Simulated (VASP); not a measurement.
# Cr (P6_3/mmc) in VASP: a series of runs, part 2 of 3

VASP 6.6.1. Earlier steps stand in the parts before.

### Step 3. Single point, PBEsol

This run uses another cell than the first one, of 13.31 Å³/atom, 1.160 times its volume.

Input file INCAR:

```
SYSTEM = Cr
PREC     = Accurate       ! precision mode
ENCUT    = 520            ! plane-wave cutoff, eV
EDIFF    = 1E-7           ! SCF threshold, eV
ISMEAR   = 0              ! smearing method
SIGMA    = 0.1            ! smearing width, eV
LREAL    = .FALSE.        ! projectors in reciprocal space
LASPH    = .TRUE.         ! aspherical terms in the spheres
NELM     = 100            ! most SCF steps
ALGO     = Fast           ! electronic algorithm
ISIF     = 2              ! what is computed and relaxed
LWAVE    = .FALSE.        ! write WAVECAR
LCHARG   = .FALSE.        ! write CHGCAR
GGA      = PS             ! functional
NBANDS   = 32             ! bands
```

Input file KPOINTS:

```
regular mesh
0
G
  6 6 2
  0 0 0
```

Input file POSCAR:

```
Cr
1.0
    3.7498705517      0.0000000000      0.0000000000
   -1.8749352759      3.2474831587      0.0000000000
    0.0000000000      0.0000000000      4.3705576670
Cr
4
Direct
    0.0000000000      0.0000000000      0.2500000000
    0.0000000000      0.0000000000      0.7500000000
    0.3333333333      0.6666666667      0.7500000000
    0.6666666667      0.3333333333      0.2500000000
```

Potentials or basis: VASP PAW PBE potentials, release 64 (Cr_pv).

Command:

```sh
$ cat potpaw_PBE.64/Cr_pv/POTCAR > POTCAR
$ mpirun -np 1 vasp_std > vasp.out
```

OUTCAR:

```text
SYSTEM = Cr
   PREC = Accurate
   ENCUT = 520
   EDIFF = 1E-7
   ISMEAR = 0
   LREAL = .FALSE.
   LASPH = .TRUE.
   NELM = 100
   ISIF = 2
   GGA = PS

 ion  position               nearest neighbor table
   1  0.000  0.000  0.250-   4 2.16   4 2.16   4 2.16   2 2.19   2 2.19   3 3.08   3 3.08   3 3.08
                             3 3.08   3 3.08   3 3.08
   2  0.000  0.000  0.750-   3 2.16   3 2.16   3 2.16   1 2.19   1 2.19   4 3.08   4 3.08   4 3.08
                             4 3.08   4 3.08   4 3.08
   3  0.333  0.667  0.750-   2 2.16   2 2.16   2 2.16   4 3.08   4 3.08   4 3.08   4 3.08   1 3.08
                             1 3.08   1 3.08   1 3.08   1 3.08   1 3.08   4 3.08   4 3.08
   4  0.667  0.333  0.250-   1 2.16   1 2.16   1 2.16   3 3.08   3 3.08   3 3.08   3 3.08   2 3.08
                             2 3.08   2 3.08   2 3.08   2 3.08   2 3.08   3 3.08   3 3.08

  LATTYP: Found a hexagonal cell.
 ALAT       =     3.7498705517
 C/A-ratio  =     1.1655222778

  Lattice vectors:

 A1 = (   3.7498705517,   0.0000000000,   0.0000000000)
 A2 = (  -1.8749352759,   3.2474831587,   0.0000000000)
 A3 = (   0.0000000000,   0.0000000000,   4.3705576670)

Analysis of symmetry for initial positions (statically):
=====================================================================
 Subroutine PRICEL returns:
 Original cell was already a primitive cell.

 Routine SETGRP: Setting up the symmetry group for a
 hexagonal supercell.

 Subroutine GETGRP returns: Found 24 space group operations
 (whereof 12 operations were pure point group operations)
 out of a pool of 24 trial point group operations.

The static configuration has the point symmetry D_3d.
 The point group associated with its full space group is D_6h.

Analysis of symmetry for dynamics (positions and initial velocities):
=====================================================================
 Subroutine PRICEL returns:
 Original cell was already a primitive cell.

 Routine SETGRP: Setting up the symmetry group for a
 hexagonal supercell.

 Subroutine GETGRP returns: Found 24 space group operations
 (whereof 12 operations were pure point group operations)
 out of a pool of 24 trial point group operations.

The dynamic configuration has the point symmetry D_3d.
 The point group associated with its full space group is D_6h.

 Subroutine INISYM returns: Found 24 space group operations
 (whereof 12 operations are pure point group operations),
 and found     1 'primitive' translations

----------------------------------------------------------------------------------------

                                     Primitive cell

  volume of cell :      53.2231

  direct lattice vectors                    reciprocal lattice vectors
     3.749870552  0.000000000  0.000000000     0.266675872  0.153965387  0.000000000
    -1.874935276  3.247483159  0.000000000     0.000000000  0.307930773  0.000000000
     0.000000000  0.000000000  4.370557667     0.000000000  0.000000000  0.228803754

  length of vectors
     3.749870552  3.749870552  4.370557667     0.307930773  0.307930773  0.228803754

  position of ions in fractional coordinates (direct lattice)
     0.000000000  0.000000000  0.250000000
     0.000000000  0.000000000  0.750000000
[... 33 lines left out ...]

 Found     14 irreducible k-points:

 Following reciprocal coordinates:
            Coordinates               Weight
  0.000000  0.000000  0.000000      1.000000
  0.166667  0.000000  0.000000      6.000000
  0.333333 -0.000000  0.000000      6.000000
  0.500000  0.000000  0.000000      3.000000
  0.166667  0.166667  0.000000      6.000000
  0.333333  0.166667  0.000000     12.000000
  0.333333  0.333333  0.000000      2.000000
  0.000000  0.000000  0.500000      1.000000
  0.166667  0.000000  0.500000      6.000000
  0.333333 -0.000000  0.500000      6.000000
  0.500000  0.000000  0.500000      3.000000
  0.166667  0.166667  0.500000      6.000000
  0.333333  0.166667  0.500000     12.000000
  0.333333  0.333333  0.500000      2.000000
   k-points           NKPTS =     14   k-points in BZ     NKDIM =     14   number of bands    NBANDS=     32
   number of dos      NEDOS =    301   number of ions     NIONS =      4
   total plane-waves  NPLWV =  28224
   dimension x,y,z NGX =    28 NGY =   28 NGZ =   36
   dimension x,y,z NGXF=    56 NGYF=   56 NGZF=   72
   ions per type =               4
   NGX,Y,Z   is equivalent  to a cutoff of  12.41, 12.41, 13.69 a.u.
   NGXF,Y,Z  is equivalent  to a cutoff of  24.83, 24.83, 27.39 a.u.
 SYSTEM =  Cr
   PREC   = accura    normal or accurate (medium, high low for compatibility)
   ISTART =      0    job   : 0-new  1-cont  2-samecut
   ICHARG =      2    charge: 1-file 2-atom 10-const
   ISPIN  =      1    spin polarized calculation?
   LNONCOLLINEAR =      F non collinear calculations
   LSORBIT =      F    spin-orbit coupling
   LASPH  =      T    aspherical Exc in radial PAW
   ENCUT  =  520.0 eV  38.22 Ry    6.18 a.u.   6.97  6.97  8.13*2*pi/ulx,y,z
   NELM   =    100;   NELMIN=  2; NELMDL= -5     # of ELM steps
   EDIFF  = 0.1E-06   stopping-criterion for ELM
   LREAL  =      F    real-space projection
[... 7 lines left out ...]
   TEBEG  =    0.0;   TEEND  =   0.0 temperature during run
   PSTRESS=    0.0 pullay stress
   NELECT =      48.0000    total number of electrons
   NUPDOWN=      -1.0000    fix difference up-down
   EMIN   =  10.00;   EMAX   =-10.00  energy-range for DOS
   EFERMI =   0.00;   METHOD = LEGACY
   ISMEAR =     0;   SIGMA  =   0.10  broadening in eV -4-tet -1-fermi 0-gaus
   EFERMI_NEDOS =   21; number of points for ismear=-14 and -15
   IALGO  =     68    algorithm
   IMIX   =      4    mixing-type and parameters
     AMIX     =   0.40;   BMIX     =  1.00
     AMIX_MAG =   1.60;   BMIX_MAG =  1.00
  volume/ion in A,a.u.               =      13.31        89.79
  Fermi-wavevector in a.u.,A,eV,Ry     =   1.581692  2.988964 34.038366  2.501749
  Thomas-Fermi vector in A             =   2.681729
   LORBIT       =      0    0 simple, 1 ext, 2 COOP (PROOUT), +10 PAW based schemes
   GGA     = PS    functional components
   LHFCALC =     F    Hartree Fock is set to
   AEXX    =    0.0000 exact exchange contribution
   IVDW    =     0    specifies the selected vdW correction
   LEPSILON=     F    determine dielectric tensor
   LRPA    =     F    only Hartree local field effects (RPA)
 non-spin polarized calculation
 RMM-DIIS sequential band-by-band and
 Gauss-broadening in eV      SIGMA  =   0.10
  energy-cutoff  :      520.00
  volume of cell :       53.22
 maximum number of plane-waves:      1446
 NGX is ok and might be reduce to    28
   NGX = 13   NGY = 13   NGZ = 17

 number of electron      48.0000009 magnetization

 Free energy of the ion-electron system (eV)
  ---------------------------------------------------
  ext. energy  EPLUGINS =         0.00000000
  ---------------------------------------------------
  free energy    TOTEN  =       -36.48666328 eV

  energy without entropy =      -36.47186804  energy(sigma->0) =      -36.47926566

 E-fermi :   8.7244     XC(G=0): -12.7912

 val. band max:        8.5772700489   @ k =   0.1667   0.0000   0.0000
 cond. band min:       8.7278913852   @ k =   0.1667   0.1667   0.0000
 fundamental gap:      0.1506213363
 Fermi energy:         8.7243630180

 k-point     1 :       0.0000    0.0000    0.0000
  band No.  band energies     occupation
      1     -34.8619      2.00000
      2     -34.4513      2.00000
      3     -34.4513      2.00000
      4     -34.3425      2.00000
      5     -34.3425      2.00000
      6     -34.0149      2.00000
[... 479 lines left out ...]
     31      11.8263      0.00000
     32      11.8263      0.00000

------------------------ aborting loop because EDIFF is reached ----------------------------------------

  FORCE on cell =-STRESS in cart. coord.  units (eV):
  Direction    XX          YY          ZZ          XY          YZ          ZX
  --------------------------------------------------------------------------------------
  -------------------------------------------------------------------------------------
  Total        0.1572503      0.1572503     -0.0528739     -0.0000000      0.0000000      0.0000000
  in kB        4.7337153      4.7337153     -1.5916654     -0.0000000      0.0000000      0.0000000
  external PRESSURE =       2.6252550 kB  Pullay stress =       0.0000000 kB

 VOLUME and BASIS-vectors are now :
 -----------------------------------------------------------------------------
  energy-cutoff  :      520.00
  volume of cell :       53.22
      direct lattice vectors                 reciprocal lattice vectors
     3.749870552  0.000000000  0.000000000     0.266675872  0.153965387  0.000000000
    -1.874935276  3.247483159  0.000000000     0.000000000  0.307930773  0.000000000
     0.000000000  0.000000000  4.370557667     0.000000000  0.000000000  0.228803754

 POSITION                                       TOTAL-FORCE (eV/Angst)
 -----------------------------------------------------------------------------------
      0.00000      0.00000      1.09264        -0.000000     -0.000000     -0.000000
      0.00000      0.00000      3.27792        -0.000000     -0.000000     -0.000000
     -0.00000      2.16499      3.27792         0.000000     -0.000000      0.000000
      1.87494      1.08249      1.09264        -0.000000      0.000000      0.000000
 -----------------------------------------------------------------------------------
    total drift:                                0.000000     -0.000000      0.000000

  FREE ENERGIE OF THE ION-ELECTRON SYSTEM (eV)
  ---------------------------------------------------
  free  energy   TOTEN  =       -36.4866632848 eV

  energy  without entropy=      -36.4718680429  energy(sigma->0) =      -36.47926566
```

It took 21 s on 1 thread of Intel Xeon 6975P-C (Granite Rapids), shared host; peak memory 0.16 GiB.

Results:

* Free energy: -36.4867 eV
* Pressure: 0.3 GPa
* Band gap on the k mesh: none (metal or under the smearing width)

Caveat: the k mesh is coarse (spacing up to 0.72 Å⁻¹), so the values aren't converged; the PAW data sets were made with another functional, which shifts forces and pressure a little; the run has no spin polarisation. Spin polarisation is off, so any magnetic state and its effect on volume and gap are missing.

(Part 2 of 3 ends here.)
